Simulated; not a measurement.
**Al2Pt: a prediction, then the measurements**

Computed with DFT PBE, scalar-relativistic, plane waves, PAW.

Plane waves to 420 eV, a k mesh through Γ of 10×10×10 on the computed 3-atom cell and Gaussian smearing (0.10 eV); no spin polarisation.

Relaxed structure:

```cif
data_structure
_symmetry_space_group_name_H-M 'Fm-3m'
_symmetry_Int_Tables_number 225
_cell_length_a 5.9462
_cell_length_b 5.9462
_cell_length_c 5.9462
_cell_angle_alpha 90.000
_cell_angle_beta 90.000
_cell_angle_gamma 90.000
_cell_volume 210.24
loop_
_atom_site_label
_atom_site_type_symbol
_atom_site_symmetry_multiplicity
_atom_site_Wyckoff_symbol
_atom_site_fract_x
_atom_site_fract_y
_atom_site_fract_z
_atom_site_occupancy
Al1 Al 8 c 0.25000 0.75000 0.75000 1
Pt1 Pt 4 a 0.00000 0.00000 0.00000 1
```

* Space group: Fm-3m (No. 225)
* Volume per atom: 118.2 bohr³
* Formation energy from the elements' standard states (uncorrected): -0.884 eV/atom
* Kohn–Sham band gap: none (metal)
* Density of states at the Fermi level: 1.2 states/eV per cell
* Orbital (Löwdin) character within 0.5 eV of the Fermi level: Al 3p 67 %, Pt 5d 17 %, Al 3s 8 %, unprojected 6 %
* Bulk modulus: 129 GPa
* Its pressure derivative: 4.4
* Bader charge by site (e): Al (2 in the cell) 1.83, Pt (1 in the cell) -3.67

Spin-orbit coupling is left out, which matters for the bands of heavy elements.

**Against measurements.**

A measured lattice constant a of Al2Pt is 5.922 Å (a printed reference work (data compilation, original work of 1969)); the calculated 5.946 Å exceeds it by 0.4 %. The calculation is for 0 K without zero-point motion.

The cell was reached from a generator's guess, though it ends in a space group that the part of the Crystallography Open Database at hand lists for this formula. Löwdin shares on free-atom orbitals overweight diffuse shells.

Wall-clock times with 3 atoms in the input, where recorded: PBE cell relaxation (2 runs), 2 to 3.5 s each; PBE single point, 20 s. They ran on one thread of AMD EPYC 9R45 (Zen 5). Launch command: `dft run input.yaml --threads 1 --pin off --max-ram 2560MiB --backend cpu --events-out ev --progress --plain --runs-dir out`. This isn't a like-for-like benchmark. The hosts were shared with other jobs. The program was a development build.
